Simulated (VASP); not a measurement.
# TiTe2 in VASP: a series of runs

Runs on TiTe2. Level: PBE+D3(BJ). Tasks: single point.

Program: VASP 6.6.1. These are calculated values, not measurements. Logs are shortened: lines on timing, memory, paths and dates and some standing lists are left out, and cuts for length are marked.

### Step 1. The structure

The cell holds a slab with vacuum, 3 atoms: a = 3.687 Å, b = 3.687 Å, c = 32.000 Å, α = 90.00°, β = 90.00°, γ = 120.00°.

The cell was built by a generator and needn't be a form met in nature.

### Step 2. Single point, PBE+D3(BJ)

The input, INCAR:

```
ALGO = Fast
DIPOL = 0.5 0.5 0.500
EDIFF = 1E-7
ENCUT = 520
GGA = PE
IDIPOL = 3
ISIF = 2
ISMEAR = 0
IVDW = 12
LASPH = True
LCHARG = False
LDIPOL = True
LREAL = False
LWAVE = False
NBANDS = 19
NELM = 100
PREC = Accurate
SIGMA = 0.01
```

The input, KPOINTS:

```
k-points
0
Gamma
  12 12 1
```

The input, POSCAR:

```
TiTe2
1.0
    3.6870851376      0.0000000000      0.0000000000
   -1.8435425688      3.1931093951      0.0000000000
    0.0000000000      0.0000000000     32.0000000000
Ti Te
1 2
Direct
    0.0000000000      0.0000000000      0.5000000000
    0.3333333333      0.6666666667      0.5559970691
    0.3333333333      0.6666666667      0.4440029309
```

Potentials or basis: VASP PAW PBE potentials, release 64 (Ti_sv, Te).

On the command line:

```bash
> cat potpaw_PBE.64/Ti_sv/POTCAR potpaw_PBE.64/Te/POTCAR > POTCAR
> mpirun -np 1 vasp_std > vasp.out
```

OUTCAR:

```text
EDIFF = 1E-7
   ENCUT = 520
   GGA = PE
   ISIF = 2
   ISMEAR = 0
   IVDW = 12
   LASPH = True
   LREAL = False
   NELM = 100
   PREC = Accurate
 IVDW          = 12

 ion  position               nearest neighbor table
   1  0.000  0.000  0.500-   2 2.78   3 2.78   2 2.78   3 2.78   2 2.78   3 2.78
   2  0.333  0.667  0.556-   1 2.78   1 2.78   1 2.78   3 3.58
   3  0.333  0.667  0.444-   1 2.78   1 2.78   1 2.78   2 3.58

  LATTYP: Found a hexagonal cell.
 ALAT       =     3.6870851376
 C/A-ratio  =     8.6789425266

  Lattice vectors:

 A1 = (   3.6870851376,   0.0000000000,   0.0000000000)
 A2 = (  -1.8435425688,   3.1931093951,   0.0000000000)
 A3 = (   0.0000000000,   0.0000000000,  32.0000000000)

Analysis of symmetry for initial positions (statically):
=====================================================================
 Subroutine PRICEL returns:
 Original cell was already a primitive cell.

 Routine SETGRP: Setting up the symmetry group for a
 hexagonal supercell.

 Subroutine GETGRP returns: Found 12 space group operations
 (whereof 12 operations were pure point group operations)
 out of a pool of 24 trial point group operations.

The static configuration has the point symmetry D_3h.

Analysis of symmetry for dynamics (positions and initial velocities):
=====================================================================
 Subroutine PRICEL returns:
 Original cell was already a primitive cell.

 Routine SETGRP: Setting up the symmetry group for a
 hexagonal supercell.

 Subroutine GETGRP returns: Found 12 space group operations
 (whereof 12 operations were pure point group operations)
 out of a pool of 24 trial point group operations.

The dynamic configuration has the point symmetry D_3h.

 Subroutine INISYM returns: Found 12 space group operations
 (whereof 12 operations are pure point group operations),
 and found     1 'primitive' translations

----------------------------------------------------------------------------------------

                                     Primitive cell

  volume of cell :     376.7445

  direct lattice vectors                    reciprocal lattice vectors
     3.687085138  0.000000000  0.000000000     0.271216954  0.156587181  0.000000000
    -1.843542569  3.193109395  0.000000000     0.000000000  0.313174363  0.000000000
     0.000000000  0.000000000 32.000000000     0.000000000  0.000000000  0.031250000

  length of vectors
     3.687085138  3.687085138 32.000000000     0.313174363  0.313174363  0.031250000

  position of ions in fractional coordinates (direct lattice)
     0.000000000  0.000000000  0.500000000
     0.333333333  0.666666667  0.555997069
     0.333333333  0.666666667  0.444002931

  ion indices of the primitive-cell ions
   primitive index   ion index
                 1           1
                 2           2
                 3           3

----------------------------------------------------------------------------------------

 KPOINTS: k-points

Automatic generation of k-mesh.
 Grid dimensions read from file:
 generate k-points for:   12   12    1

 Generating k-lattice:

  Cartesian coordinates                     Fractional coordinates (reciprocal lattice)
     0.022601413  0.013048932  0.000000000     0.083333333 -0.000000000  0.000000000
     0.000000000  0.026097864  0.000000000     0.000000000  0.083333333  0.000000000
     0.000000000  0.000000000  0.031250000     0.000000000  0.000000000  1.000000000

  Length of vectors
     0.026097864  0.026097864  0.031250000

  Shift w.r.t. Gamma in fractional coordinates (k-lattice)
     0.000000000  0.000000000  0.000000000

 Subroutine IBZKPT returns following result:
 ===========================================

 Found     19 irreducible k-points:

 Following reciprocal coordinates:
            Coordinates               Weight
  0.000000  0.000000  0.000000      1.000000
  0.083333  0.000000  0.000000      6.000000
  0.166667  0.000000  0.000000      6.000000
  0.250000  0.000000  0.000000      6.000000
  0.333333  0.000000  0.000000      6.000000
  0.416667  0.000000  0.000000      6.000000
[... 11 lines left out ...]
  0.333333  0.250000  0.000000     12.000000
  0.333333  0.333333  0.000000      2.000000
   k-points           NKPTS =     19   k-points in BZ     NKDIM =     19   number of bands    NBANDS=     19
   number of dos      NEDOS =    301   number of ions     NIONS =      3
   total plane-waves  NPLWV = 188160
   dimension x,y,z NGX =    28 NGY =   28 NGZ =  240
   dimension x,y,z NGXF=    56 NGYF=   56 NGZF=  480
   ions per type =               1   2
   NGX,Y,Z   is equivalent  to a cutoff of  12.62, 12.62, 12.47 a.u.
   NGXF,Y,Z  is equivalent  to a cutoff of  25.25, 25.25, 24.94 a.u.
 SYSTEM =  unknown system
   PREC   = accura    normal or accurate (medium, high low for compatibility)
   ISTART =      0    job   : 0-new  1-cont  2-samecut
   ICHARG =      2    charge: 1-file 2-atom 10-const
   ISPIN  =      1    spin polarized calculation?
   LNONCOLLINEAR =      F non collinear calculations
   LSORBIT =      F    spin-orbit coupling
   LASPH  =      T    aspherical Exc in radial PAW
   ENCUT  =  520.0 eV  38.22 Ry    6.18 a.u.   6.86  6.86 59.50*2*pi/ulx,y,z
   NELM   =    100;   NELMIN=  2; NELMDL= -5     # of ELM steps
   EDIFF  = 0.1E-06   stopping-criterion for ELM
   LREAL  =      F    real-space projection
   EDIFFG = 0.1E-05   stopping-criterion for IOM
   NSW    =      0    number of steps for IOM
   IBRION =     -1    ionic relax: 0-MD 1-quasi-New 2-CG
   NFREE  =      0    steps in history (QN), initial steepest desc. (CG)
   ISIF   =      2    stress and relaxation
   ISYM   =      2    0-nonsym 1-usesym 2-fastsym
   POTIM  = 0.5000    time-step for ionic-motion
   TEBEG  =    0.0;   TEEND  =   0.0 temperature during run
   PSTRESS=    0.0 pullay stress
   NELECT =      24.0000    total number of electrons
   NUPDOWN=      -1.0000    fix difference up-down
   EMIN   =  10.00;   EMAX   =-10.00  energy-range for DOS
   EFERMI =   0.00;   METHOD = LEGACY
   ISMEAR =     0;   SIGMA  =   0.01  broadening in eV -4-tet -1-fermi 0-gaus
   EFERMI_NEDOS =   21; number of points for ismear=-14 and -15
   IALGO  =     68    algorithm
   IMIX   =      4    mixing-type and parameters
     AMIX     =   0.40;   BMIX     =  1.00
     AMIX_MAG =   1.60;   BMIX_MAG =  1.00
  volume/ion in A,a.u.               =     125.58       847.47
  Fermi-wavevector in a.u.,A,eV,Ry     =   0.653827  1.235554  5.816353  0.427490
  Thomas-Fermi vector in A             =   1.724191
   LORBIT       =      0    0 simple, 1 ext, 2 COOP (PROOUT), +10 PAW based schemes
   GGA     = PE    functional components
   LHFCALC =     F    Hartree Fock is set to
   AEXX    =    0.0000 exact exchange contribution
   IVDW    =    12    specifies the selected vdW correction
   LEPSILON=     F    determine dielectric tensor
   LRPA    =     F    only Hartree local field effects (RPA)
 non-spin polarized calculation
 RMM-DIIS sequential band-by-band and
 Gauss-broadening in eV      SIGMA  =   0.01
  energy-cutoff  :      520.00
  volume of cell :      376.74
 maximum number of plane-waves:     10202
 NGX is ok and might be reduce to    28
   NGX = 13   NGY = 13   NGZ =119

 dipolmoment           0.000000      0.000000      0.000000 electrons x Angstroem

 number of electron      24.0000003 magnetization

 dipolmoment           0.000000      0.000000     -0.000000 electrons x Angstroem

 Free energy of the ion-electron system (eV)
  ---------------------------------------------------
  ext. energy  EPLUGINS =         0.00000000
  ---------------------------------------------------
  free energy    TOTEN  =       -15.86490435 eV

  energy without entropy =      -15.86490432  energy(sigma->0) =      -15.86490434

 E-fermi :  -2.6588     XC(G=0):  -2.4568

 val. band max:       -2.6877838698   @ k =   0.0000   0.0000   0.0000
 cond. band min:      -2.6281054408   @ k =   0.4167   0.0000   0.0000
 fundamental gap:      0.0596784289
 Fermi energy:        -2.6588256545

 k-point     1 :       0.0000    0.0000    0.0000
  band No.  band energies     occupation
      1     -59.7782      2.00000
      2     -36.0676      2.00000
      3     -36.0676      2.00000
      4     -35.9395      2.00000
      5     -14.5726      2.00000
      6     -13.7034      2.00000
[... 11 lines left out ...]
     18       1.7311      0.00000
     19       2.1352      0.00000

 k-point     2 :       0.0833    0.0000    0.0000
  band No.  band energies     occupation
      1     -59.7779      2.00000
      2     -36.0711      2.00000
      3     -36.0684      2.00000
      4     -35.9387      2.00000
      5     -14.4950      2.00000
      6     -13.6415      2.00000
[... 11 lines left out ...]
     18       1.9002      0.00000
     19       2.2421      0.00000

 k-point     3 :       0.1667    0.0000    0.0000
  band No.  band energies     occupation
      1     -59.7772      2.00000
      2     -36.0807      2.00000
      3     -36.0707      2.00000
      4     -35.9366      2.00000
      5     -14.2704      2.00000
      6     -13.4626      2.00000
[... 11 lines left out ...]
     18       2.1992      0.00000
     19       2.5449      0.00000

 k-point     4 :       0.2500    0.0000    0.0000
  band No.  band energies     occupation
      1     -59.7762      2.00000
      2     -36.0938      2.00000
      3     -36.0737      2.00000
      4     -35.9336      2.00000
      5     -13.9269      2.00000
      6     -13.1903      2.00000
[... 297 lines left out ...]
     18       2.3542      0.00000
     19       3.3866      0.00000

 k-point    18 :       0.3333    0.2500    0.0000
  band No.  band energies     occupation
      1     -59.7738      2.00000
      2     -36.1111      2.00000
      3     -36.0944      2.00000
      4     -35.9266      2.00000
      5     -12.8647      2.00000
      6     -12.3567      2.00000
[... 11 lines left out ...]
     18       1.8940      0.00000
     19       3.0179      0.00000

 k-point    19 :       0.3333    0.3333    0.0000
  band No.  band energies     occupation
      1     -59.7736      2.00000
      2     -36.1078      2.00000
      3     -36.0999      2.00000
      4     -35.9262      2.00000
      5     -12.7939      2.00000
      6     -12.3000      2.00000
[... 11 lines left out ...]
     18       1.9365      0.00000
     19       2.5453      0.00000

------------------------ aborting loop because EDIFF is reached ----------------------------------------

 vacuum level on the upper side and lower side of the slab       (xc-potential included)        -0.093        -0.093

 Edisp (eV)   -1.06339

 E8    (eV) :    -0.5200

  FORCE on cell =-STRESS in cart. coord.  units (eV):
  Direction    XX          YY          ZZ          XY          YZ          ZX
  --------------------------------------------------------------------------------------
  -------------------------------------------------------------------------------------
  Total      -0.00404    -0.00404     0.05250     0.00000     0.00000    -0.00000
  in kB      -0.01717    -0.01717     0.22328     0.00000     0.00000    -0.00000
  external pressure =        0.06 kB  Pullay stress =        0.00 kB

 VOLUME and BASIS-vectors are now :
 -----------------------------------------------------------------------------
  energy-cutoff  :      520.00
  volume of cell :      376.74
      direct lattice vectors                 reciprocal lattice vectors
     3.687085138  0.000000000  0.000000000     0.271216954  0.156587181  0.000000000
    -1.843542569  3.193109395  0.000000000     0.000000000  0.313174363  0.000000000
     0.000000000  0.000000000 32.000000000     0.000000000  0.000000000  0.031250000

 POSITION                                       TOTAL-FORCE (eV/Angst)
 -----------------------------------------------------------------------------------
      0.00000      0.00000     16.00000        -0.000000      0.000000      0.000000
     -0.00000      2.12874     17.79191         0.000000     -0.000000      0.018181
     -0.00000      2.12874     14.20809         0.000000     -0.000000     -0.018181
 -----------------------------------------------------------------------------------
    total drift:                                0.000000     -0.000000     -0.000000

  FREE ENERGIE OF THE ION-ELECTRON SYSTEM (eV)
  ---------------------------------------------------
  free  energy   TOTEN  =       -16.9282963612 eV

  energy  without entropy=      -16.9282963244  energy(sigma->0) =      -16.92829634

 vacuum level on the upper side and lower side of the slab         2.407         2.407
```

Wall time 5.4 min (1 thread of Intel Xeon Platinum 8488C (Sapphire Rapids), shared host); peak memory 0.53 GiB.

Results:

- Free energy: -16.9283 eV
- Largest force: 0.018 eV/Å
- Band gap on the k mesh: 0.06 eV, indirect (least direct gap 0.39 eV)
- Dispersion energy per atom: -0.354 eV

Forces on the atoms (eV/Å):
```
Ti   0.000  0.000  0.000
Te   0.000  0.000  0.018
Te   0.000  0.000 -0.018
```

Caveat: spin-orbit coupling is left out, which moves the levels of the heavy elements.

[end of part 1 of 2]
